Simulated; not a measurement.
These are results of DFT PBE, scalar-relativistic, plane waves, PAW, not measurements. Settings: cutoff 420 eV, Γ-centred meshes spaced at most about 0.3 Å⁻¹, and about 0.25 Å⁻¹ or finer for metals (2π included), Gaussian smearing. Cells run with spin keep no moment; the others have no spin polarisation.

Each guess is relaxed in cell and atoms at zero pressure, on a coarse mesh first where it starts far from rest and then on a converged one. The steps can't lower the symmetry of the start, but it can rise. Energies are static (0 K, no zero-point motion).

Two unrelaxed guesses for ScAl4As:

A.

```cif
data_structure
_symmetry_space_group_name_H-M 'P4/mmm'
_symmetry_Int_Tables_number 123
_cell_length_a 4.1616
_cell_length_b 4.1616
_cell_length_c 6.0596
_cell_angle_alpha 90.000
_cell_angle_beta 90.000
_cell_angle_gamma 90.000
_cell_volume 104.95
loop_
_atom_site_label
_atom_site_type_symbol
_atom_site_symmetry_multiplicity
_atom_site_Wyckoff_symbol
_atom_site_fract_x
_atom_site_fract_y
_atom_site_fract_z
_atom_site_occupancy
Sc1 Sc 1 d 0.50000 0.50000 0.50000 1
Al1 Al 1 b 0.00000 0.00000 0.50000 1
Al2 Al 2 g 0.00000 0.00000 0.75534 1
Al3 Al 1 c 0.50000 0.50000 0.00000 1
As1 As 1 a 0.00000 0.00000 0.00000 1
```

B.

```cif
data_structure
_symmetry_space_group_name_H-M 'F-43m'
_symmetry_Int_Tables_number 216
_cell_length_a 7.7660
_cell_length_b 7.7660
_cell_length_c 7.7660
_cell_angle_alpha 90.000
_cell_angle_beta 90.000
_cell_angle_gamma 90.000
_cell_volume 468.37
loop_
_atom_site_label
_atom_site_type_symbol
_atom_site_symmetry_multiplicity
_atom_site_Wyckoff_symbol
_atom_site_fract_x
_atom_site_fract_y
_atom_site_fract_z
_atom_site_occupancy
Sc1 Sc 4 c 0.25000 0.25000 0.25000 1
Al1 Al 16 e 0.87500 0.37500 0.12500 1
As1 As 4 a 0.00000 0.00000 0.00000 1
```

Problem. Do they relax into the same structure? If not, which is lower?

Solution. No. B ends lower, by 0.48 eV/atom. A: P4/mmm at 17.5 Å³/atom → P4/mmm at 23.5 Å³/atom; B: F-43m at 19.5 Å³/atom → F-43m at 18.1 Å³/atom. The shortest distance is 2.47 Å (Al–Al) in the end of A and 2.66 Å (Al–Al) in the end of B. End of A. Conventional cell: a = 3.752 Å, c = 10.032 Å. Sc is surrounded by 4 Al at 2.65 Å; around Al on a site of symmetry 4/mmm lie 2 Al at 2.47 Å and 4 Sc at 2.65 Å; As has 6 Al at 2.54–2.65 Å; 2 more sites not described. End of B. Conventional cell: a = 7.571 Å. Sc is surrounded by 12 Al at 3.14 Å and 4 As at 3.28 Å; Al has 6 Al at 2.66–2.69 Å, 3 Sc at 3.14 Å and 3 As at 3.14 Å; As is surrounded by 12 Al at 3.14 Å and 4 Sc at 3.28 Å.

Ends held by symmetry can be saddle points. Neither end is the lowest form computed: that has space group P6/mmm (No. 191) and lies 16 meV/atom below the better end. Some types were kept out of the candidates beforehand, so the set may lack a known form.
